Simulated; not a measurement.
An input:

```yaml
crystal:
  lattice:
    - [0.0, 2.633119987, 2.633119987]
    - [2.633119987, 0.0, 2.633119987]
    - [2.633119987, 2.633119987, 0.0]
  atoms:
    - { symbol: V, position: [0.125, 0.125, 0.125] }
    - { symbol: V, position: [0.875, 0.875, 0.875] }
hamiltonian:
  xc: pbesol
  pseudopotentials:
    kind: paw
    paw:
      V: "pseudopotentials/V.paw"
basis:
  ecutwfc: 420
  fft_grid_basis: typed
kpoints:
  mp_grid: { grid: [12, 12, 12], shift: [0, 0, 0] }
magnetization:
  spin_polarized: false
scf:
  occupations: { method: fermi_dirac, width: 0.1 }
  lower_state_search: "off"
output:
  stress: true
```

Output

```
Warning: the record states the generating functional pbe (its physics header spells it `PBE`), which answers neither for hamiltonian.xc's functional nor for the pbesol family's — results may be inconsistent (PPs are generated against a specific XC)
Engine: dft, aarch64-unknown-linux-gnu
Pseudopotentials: kind: paw
Pseudopotential: V, paw, valence charge 13, recommended cutoff 420 eV (normal) 
Functional definition: PBEsol
  exchange = pbesol_x
  correlation = pbesol_c
Crystal: 2 atoms, lattice volume = 36.513 Å³
Basis set: ecut = 420 eV, 725 PW (Γ)
Bands: 17, of which v1, the nominal top of the filled ones, is band 13 counted from 1 (12 counted from 0)
Symmetry: 48 space group operations
Space group: Fd-3m (ITA 227), of the structure as read, at distance tolerance 3.3e-5 Å
k-points: 72 of 1728
Non-local potential: V, projectors of the file, l = 0: 3, l = 1: 2, l = 2: 3, l = 3: 1
PAW form: soft (Blöchl's): semilocal exchange-correlation on the pseudo side does not see the compensation charge
PAW frozen core: V, regenerated for the run's functional, and the local potential with it (the file was generated under x = pbe(κ = 0.804, μ = 0.2195149727645171), c = pbe(β = 0.06672455060314922))
PAW one-centre angular grid: V, 590 points (default); XC on 64 Gauss nodes
Initial density: superposition of atomic densities (neutral atoms: chi_scale 0, normalization atom), corrected by the library's trained network
Initial wavefunctions: pseudopotential atomic-orbital guess
Functional: x = pbesol(κ = 0.804, μ = 0.12345679012345678), c = pbesol(β = 0.046)
SCF iter   1: F=—  HF=-5765.697025 eV  |F-HF|=—  |Δ(HF+E_count)|=         —  Δρ=1.45e-2  dr2=7.14e-2  ethr=1.77e-3  ⟨swp⟩=3.2  Hψ=4875  notcnv=0
SCF iter   2: F=—  HF=-5765.686056 eV  |F-HF|=—  |Δ(HF+E_count)|=   1.10e-2  Δρ=6.93e-3  dr2=1.88e-2  ethr=2.74e-4  ⟨swp⟩=2.0  Hψ=1949  notcnv=0
SCF iter   3: F=—  HF=-5765.683553 eV  |F-HF|=—  |Δ(HF+E_count)|=   2.50e-3  Δρ=1.71e-3  dr2=1.57e-3  ethr=7.22e-5  ⟨swp⟩=2.0  Hψ=1464  notcnv=0
SCF iter   4: F=—  HF=-5765.683308 eV  |F-HF|=—  |Δ(HF+E_count)|=   2.45e-4  Δρ=4.43e-4  dr2=5.47e-5  ethr=6.06e-6  ⟨swp⟩=2.1  Hψ=1504  notcnv=0
SCF iter   5: F=—  HF=-5765.683318 eV  |F-HF|=—  |Δ(HF+E_count)|=   9.89e-6  Δρ=1.16e-4  dr2=4.44e-6  ethr=2.10e-7  ⟨swp⟩=2.2  Hψ=2184  notcnv=0
SCF iter   6: F=-5765.683318 eV  HF=-5765.683318 eV  |F-HF|=4.57e-8  |Δ(HF+E_count)|=   3.61e-7  Δρ=1.33e-5  dr2=3.18e-8  ethr=3.85e-10  ⟨swp⟩=3.0  Hψ=4629  notcnv=0
SCF 1 converged in 6 iterations: F = -5765.683318 eV  dr2 = 3.18e-8
SCF converged after 6 iterations
Free energy (F): -5765.683318 eV
Harris-Foulkes:  -5765.683318 eV  (|F-HF|=4.57e-8)
Internal energy: -5765.520527 eV  (E = F + TS)
E sigma→0 (E₀):  -5765.601923 eV
Entropy (-TS):   -0.162792 eV (-81.396 meV/atom)
Fermi energy:    11.282696 eV
--- Per-component energies (eV) ---
  E_band       = -417.966853
  E_kinetic    = 673.917130
  E_local      = -2595.088864  (includes V_loc(G=0)·N_el)
  E_nonlocal   = -75.101205
  E_hartree    = 1154.960928
  E_xc         = -254.965041
  E_vxc        = -324.515096  (∫ρ·V_xc dr)
  E_paw        = -2180.293148  (= ΣΔE_a)
  E_vpaw       = -407.092849  (= ΣTr[D̂ρ^β])
  E_aug_tail   = 0.000528  (compensation charges beyond the density's cutoff)
  E_ewald      = -2489.250213
  E_core_change = 0.299358  (= ΣΔE_core)
  E_smearing   = -0.162792  (= −TS)
  E_closure    = 0.000000  (closes the sum)
  Σ components = -5765.683318   (vs F -5765.683318, Δ=0.00e0)
--- Stress (GPa, compression-positive) ---
       -2.643600       0.000000       0.000000
       -0.000000      -2.643600      -0.000000
        0.000000      -0.000000      -2.643600
  P = ⅓ Tr σ = -2.6436 GPa (-26.436 kbar)
```

Command:

```sh
dft run input.yaml --threads 2 --pin off --max-ram 5120MiB --backend cpu --events-out ev --progress --plain --runs-dir out
```

On 2 threads of Arm Neoverse V2 (shared host) this took about 1.1 s of wall time and 2 s of CPU time.
